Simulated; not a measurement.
input.yaml

```yaml
crystal:
  lattice:
    - [-1.4149597598, 1.4149597598, 1.4149597598]
    - [1.4149597598, -1.4149597598, 1.4149597598]
    - [1.4149597598, 1.4149597598, -1.4149597598]
  atoms:
    - { symbol: Cr, position: [0.0, 0.0, 0.0] }
hamiltonian:
  xc: r2scanh
  pseudopotentials:
    kind: paw
    paw:
      Cr: "pseudopotentials/Cr.paw"
basis:
  ecutwfc: 500
  fft_grid_basis: typed
kpoints:
  mp_grid: { grid: [8, 8, 8], shift: [0, 0, 0] }
magnetization:
  spin_polarized: false
scf:
  occupations: { method: fermi_dirac, width: 0.1 }
```

Output

```
Engine: dft, x86_64-unknown-linux-gnu
Pseudopotentials: kind: paw
Pseudopotential: Cr, paw, valence charge 14, recommended cutoff 500 eV (meta_gga) 
Functional definition: r2SCANh
  parameter a = 0.1
  parameter k0 = 0.174
  parameter k1 = 0.065
  parameter a1 = 4.9479
  exchange = (1 - a)*r2scan_x(k0 = k0, k1 = k1, a1 = a1) + a*exact_x
  correlation = r2scan_c
Crystal: 1 atoms, lattice volume = 11.332 Å³
Basis set: ecut = 500 eV, 321 PW (Γ), exchange–correlation on 72×72×72 points (64 copies of the dense FFT grid, shifted against one another)
Bands: 11, of which v1, the nominal top of the filled ones, is band 7 counted from 1 (6 counted from 0)
Symmetry: 48 space group operations
Space group: Im-3m (ITA 229), of the structure as read, at distance tolerance 2.2e-5 Å
k-points: 29 of 512
Non-local potential: Cr, projectors of the file, l = 0: 3, l = 1: 2, l = 2: 3, l = 3: 1
PAW form: soft (Blöchl's): semilocal exchange-correlation on the pseudo side does not see the compensation charge
PAW frozen core: Cr, regenerated for the run's functional, and the local potential with it (the file was generated under x = pbe(κ = 0.804, μ = 0.2195149727645171), c = pbe(β = 0.06672455060314922))
PAW one-centre angular grid: Cr, 590 points (default); XC on 160 Gauss nodes
Initial density: superposition of atomic densities (neutral atoms: chi_scale 0, normalization atom), corrected by the library's trained network
Initial wavefunctions: pseudopotential atomic-orbital guess
Functional: x = r2scan, c = r2scan; τ floored in thin density (d = 2e-4 eV/Å³), warm-up for x = 0.9 r2scan + 0.1 exact, c = r2scan; τ floored in thin density (d = 2e-4 eV/Å³)
SCF iter   1: F=—  HF=-3382.467087 eV  |F-HF|=—  |Δ(HF+E_count)|=         —  Δρ=1.86e-2  dr2=2.77e-2  dr2_τ=1.22e-2  ethr=1.77e-3  ⟨swp⟩=6.3  Hψ=1266  notcnv=0
SCF iter   2: F=—  HF=-3382.463321 eV  |F-HF|=—  |Δ(HF+E_count)|=   3.77e-3  Δρ=1.05e-2  dr2=7.31e-3  dr2_τ=5.67e-4  ethr=1.98e-4  ⟨swp⟩=3.8  Hψ=939  notcnv=0
iter 3 solved again at ethr=1.24e-6 eV; its pass at ethr=5.22e-5 eV (dr2=1.73e-4 eV) is discarded
SCF iter   3: F=—  HF=-3382.461431 eV  |F-HF|=—  |Δ(HF+E_count)|=   1.89e-3  Δρ=2.95e-3  dr2=1.72e-4  dr2_τ=1.45e-4  ethr=1.24e-6  ⟨swp⟩=2.8  Hψ=1268  notcnv=0
SCF iter   4: F=—  HF=-3382.461833 eV  |F-HF|=—  |Δ(HF+E_count)|=   4.01e-4  Δρ=1.61e-4  dr2=1.12e-6  dr2_τ=9.69e-7  ethr=1.23e-6  ⟨swp⟩=3.0  Hψ=631  notcnv=0
SCF iter   5: F=—  HF=-3382.461834 eV  |F-HF|=—  |Δ(HF+E_count)|=   1.43e-6  Δρ=6.33e-5  dr2=1.44e-7  dr2_τ=1.96e-8  ethr=8.02e-9  ⟨swp⟩=4.0  Hψ=813  notcnv=0
SCF iter   6: F=—  HF=-3382.461834 eV  |F-HF|=—  |Δ(HF+E_count)|=   2.80e-8  Δρ=3.63e-6  dr2=3.74e-10  dr2_τ=3.61e-10  ethr=1.03e-9  ⟨swp⟩=3.1  Hψ=692  notcnv=0
SCF iter   7: F=-3382.461834 eV  HF=-3382.461834 eV  |F-HF|=1.73e-11  |Δ(HF+E_count)|=   1.14e-9  Δρ=7.98e-7  dr2=2.42e-11  dr2_τ=9.83e-12  ethr=2.67e-12  ⟨swp⟩=4.0  Hψ=756  notcnv=0
SCF 1 converged in 7 iterations: F = -3382.461834 eV  dr2 = 2.42e-11
Initial density: handed on by an earlier stage of this run
Initial wavefunctions: those handed on with the density
Functional: x = 0.9 r2scan + 0.1 exact, c = r2scan; τ floored in thin density (d = 2e-4 eV/Å³)
Frozen-core exchange: fock
iter 1 solved again at ethr=1.27e-4 eV; its pass at ethr=1.00e-1 eV (dr2=1.78e-2 eV) is discarded
SCF iter   1: F=—  HF=-3381.288367 eV  |F-HF|=—  |Δ(HF+E_count)|=         —  Δρ=1.71e-2  dr2=2.57e-2  dr2_τ=6.17e-4  ethr=1.27e-4  ⟨swp⟩=3.3  Hψ=1445  notcnv=0
SCF iter   2: F=—  HF=-3381.281767 eV  |F-HF|=—  |Δ(HF+E_count)|=   6.60e-3  Δρ=7.71e-3  dr2=4.33e-3  dr2_τ=3.26e-4  ethr=1.27e-4  ⟨swp⟩=4.0  Hψ=964  notcnv=0
SCF iter   3: F=—  HF=-3381.280580 eV  |F-HF|=—  |Δ(HF+E_count)|=   1.19e-3  Δρ=2.06e-3  dr2=5.87e-4  dr2_τ=2.56e-5  ethr=2.77e-5  ⟨swp⟩=3.0  Hψ=676  notcnv=0
SCF iter   4: F=—  HF=-3381.283625 eV  |F-HF|=—  |Δ(HF+E_count)|=   3.04e-3  Δρ=1.42e-3  dr2=1.26e-4  dr2_τ=6.99e-6  ethr=6.98e-7  ⟨swp⟩=3.3  Hψ=741  notcnv=0
SCF iter   5: F=—  HF=-3381.283643 eV  |F-HF|=—  |Δ(HF+E_count)|=   1.78e-5  Δρ=2.06e-4  dr2=3.72e-5  dr2_τ=3.30e-7  ethr=6.83e-7  ⟨swp⟩=2.9  Hψ=562  notcnv=0
SCF iter   6: F=—  HF=-3381.283821 eV  |F-HF|=—  |Δ(HF+E_count)|=   1.78e-4  Δρ=3.27e-4  dr2=4.54e-6  dr2_τ=4.19e-7  ethr=1.68e-8  ⟨swp⟩=3.8  Hψ=901  notcnv=0
SCF iter   7: F=-3381.283835 eV  HF=-3381.283835 eV  |F-HF|=1.39e-7  |Δ(HF+E_count)|=   1.40e-5  Δρ=8.19e-5  dr2=6.17e-7  dr2_τ=2.81e-8  ethr=1.68e-8  ⟨swp⟩=3.0  Hψ=617  notcnv=0
SCF 2 stopped early in 7 iterations: F = -3381.283835 eV  dr2 = 6.17e-7
hybrid outer 1: dexx = +3.954e-3 eV, tail = 3.72e-6 eV
Frozen-core exchange: fock
SCF iter   1: F=—  HF=-3381.283835 eV  |F-HF|=—  |Δ(HF+E_count)|=         —  Δρ=4.07e-5  dr2=5.83e-8  dr2_τ=1.17e-8  ethr=1.33e-7  ⟨swp⟩=3.0  Hψ=701  notcnv=0
SCF iter   2: F=-3381.283835 eV  HF=-3381.283835 eV  |F-HF|=7.30e-9  |Δ(HF+E_count)|=   5.98e-8  Δρ=1.62e-5  dr2=2.90e-8  dr2_τ=3.34e-9  ethr=2.66e-10  ⟨swp⟩=4.0  Hψ=875  notcnv=0
SCF 3 converged in 2 iterations: F = -3381.283835 eV  dr2 = 2.90e-8
hybrid outer 2: dexx = +1.069e-7 eV, tail = 7.00e-8 eV, Δε = 1.24e-3 eV (about 1.92e-4 eV left of the loop's levels)
hybrid SCF converged: 2 outer / 9 inner (+7 warm-up), last move |dexx| = 1.07e-7 eV, tail = 7.00e-8 eV
Stability not checked: this state was not tested for a lower state beside it, because the functional holds exact exchange (a hybrid, or Hartree-Fock), whose exchange loop this test does not read (fock_operator; see scf.lower_state_search)
Free energy (F): -3381.283836 eV
Frozen-core exchange: fock
Harris-Foulkes:  -3381.283836 eV  (|F-HF|=7.30e-9)
Internal energy: -3381.281630 eV  (E = F + TS)
E sigma→0 (E₀):  -3381.282733 eV
Entropy (-TS):   -0.002206 eV (-2.206 meV/atom)
Fermi energy:    19.557950 eV
--- Per-component energies (eV) ---
  E_band       = -172.600829
  E_kinetic    = 343.762515
  E_local      = -1151.170335  (includes V_loc(G=0)·N_el)
  E_nonlocal   = 77.358422
  E_hartree    = 502.729377
  E_xc         = -125.848665
  E_vxc        = -181.995265  (∫ρ·V_xc dr)
  E_exx        = -23.873456  (= α·E_x^exact, valence–valence)
  E_paw        = -1189.188823  (= ΣΔE_a)
  E_vpaw       = -229.285148  (= ΣTr[D̂ρ^β])
  E_aug_tail   = 0.000234  (compensation charges beyond the density's cutoff)
  E_vtau       = 11.018110  (kinetic-family band-sum trace: ∫τ·v_τ [+ j·A + Jᵃ·Aᵃ] dr)
  E_ewald      = -1814.737052
  E_core_change = -0.313846  (= ΣΔE_core)
  E_smearing   = -0.002206  (= −TS)
  E_closure    = -0.000000  (closes the sum)
  Σ components = -3381.283836   (vs F -3381.283836, Δ=0.00e0)
--- Band table (eV; the first three rows and the last of 29) ---
  k-point 0: bands = ["-57.0776", "-26.0206", "-26.0206", "-26.0206", "10.6164", "18.3055", "18.3055", "18.3055", "21.7334", "21.7334"]
  k-point 1: bands = ["-57.0431", "-26.1824", "-26.0697", "-26.0205", "11.3572", "18.0151", "18.2637", "18.9134", "21.4263", "21.7438"]
  k-point 2: bands = ["-56.9592", "-26.5646", "-26.1866", "-26.0204", "13.1669", "17.3551", "18.0552", "20.5782", "21.2114", "21.8159"]
  k-point 28: bands = ["-56.6755", "-26.7378", "-26.7378", "-26.7378", "14.8062", "14.8062", "22.5630", "22.5630", "22.5630", "31.3449"]
  guard bands above this table: 1 of the run's 11 bands, where the rule asks 2: the bands that hold charge and the lowest empty level above them stay in the table. The solve was not asked for them (output.publish_guard_bands: true or output.eigenvalues: true publishes all)
```

The run behind this took 2.7 s (wall time) on 4 threads (processor not recorded). The program was a development build.
